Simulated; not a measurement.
Molecular dynamics on a 1×1×1 supercell (4 atoms) of ZnGeSb2 (ordering on zincblende), relaxed with r2SCAN. Forces come from r2SCAN in a plane-wave code: a Nosé-Hoover thermostat at fixed volume, 200 K, steps of 1 fs. Classical nuclei, no spin polarisation; a few dozen steps show the first response, not equilibrium. The structure comes from a prototype and may be hypothetical.

```yaml
crystal:
  lattice:
    - [2.1699285086, 1.2528088085, 7.0326785579]
    - [-2.1699285086, 1.2528088085, 7.0326785579]
    - [0.0, -2.5056176173, 7.0326785578]
  atoms:
    - { symbol: Zn, position: [1.0073966029, 0.0073966029, 0.0073966029] }
    - { symbol: Ge, position: [0.4938870788, 0.4938870788, 0.4938870788] }
    - { symbol: Sb, position: [0.3695462422, 0.3695462422, 0.3695462422] }
    - { symbol: Sb, position: [0.8791700762, 0.8791700762, 0.8791700762] }
kpoints:
  mp_grid: { grid: [4, 4, 4] }
hamiltonian:
  xc: r2scan
scf:
  occupations: { method: fermi_dirac, width: 0.02 }
md:
  ensemble: nvt_nose_hoover
  temperature: 200
  timestep: 1.0
  n_steps: 20
  initial_velocities: maxwell_boltzmann
  seed: 3562
```

Command: `dft run input.yaml --threads 4 --pin off --max-ram 3686MiB --backend cpu --events-out ev --progress --plain --runs-dir out`. It took 110 s on 4 threads of Arm Neoverse V1, with other jobs on the host, load about 0.6 per core; peak host memory 0.78 GiB.

| step | t (fs) | T (K) | free energy F from step 0 (meV/atom) | kinetic energy (meV/atom) | largest force (eV/Å) |
| --- | --- | --- | --- | --- | --- |
| 0 | 0 | 200 | 0.0 | 19.4 | 0.24 |
| 1 | 1 | 200 | 0.0 | 19.3 | 0.25 |
| 2 | 2 | 199 | 0.1 | 19.3 | 0.26 |
| 3 | 3 | 198 | 0.2 | 19.2 | 0.28 |
| 4 | 4 | 196 | 0.4 | 19.0 | 0.29 |
| 5 | 5 | 194 | 0.6 | 18.8 | 0.31 |
| 6 | 6 | 192 | 0.8 | 18.6 | 0.32 |
| 7 | 7 | 189 | 1.1 | 18.3 | 0.34 |
| 8 | 8 | 186 | 1.4 | 18.0 | 0.36 |
| 9 | 9 | 182 | 1.7 | 17.7 | 0.37 |
| 10 | 10 | 179 | 2.1 | 17.3 | 0.39 |
| 11 | 11 | 175 | 2.5 | 16.9 | 0.41 |
| 12 | 12 | 170 | 2.9 | 16.5 | 0.42 |
| 13 | 13 | 166 | 3.3 | 16.1 | 0.43 |
| 14 | 14 | 161 | 3.8 | 15.6 | 0.44 |
| 15 | 15 | 156 | 4.2 | 15.2 | 0.46 |
| 16 | 16 | 151 | 4.7 | 14.7 | 0.47 |
| 17 | 17 | 146 | 5.2 | 14.2 | 0.47 |
| 18 | 18 | 141 | 5.7 | 13.7 | 0.48 |
| 19 | 19 | 136 | 6.2 | 13.2 | 0.51 |
| 20 | 20 | 131 | 6.7 | 12.7 | 0.53 |

The temperature goes from 200 K to 131 K in 20 fs. The thermostat hasn't had time to restore it. The atoms start on their lattice sites with kinetic energy alone, so much of it first passes into potential energy. By the last step the atoms have moved 0.04 Å in the root mean square, the drift of the whole cell taken out, 0.05 Å at most.

Positions (Å) and forces (eV/Å) at step 20:
```
Zn   2.206   1.252   7.143    -0.450   0.145   0.165
Ge   0.001   0.011  10.416     0.029  -0.210   0.446
Sb  -0.030   0.017   7.818     0.466  -0.151  -0.202
Sb   0.010  -0.023  18.555    -0.045   0.215  -0.408
```
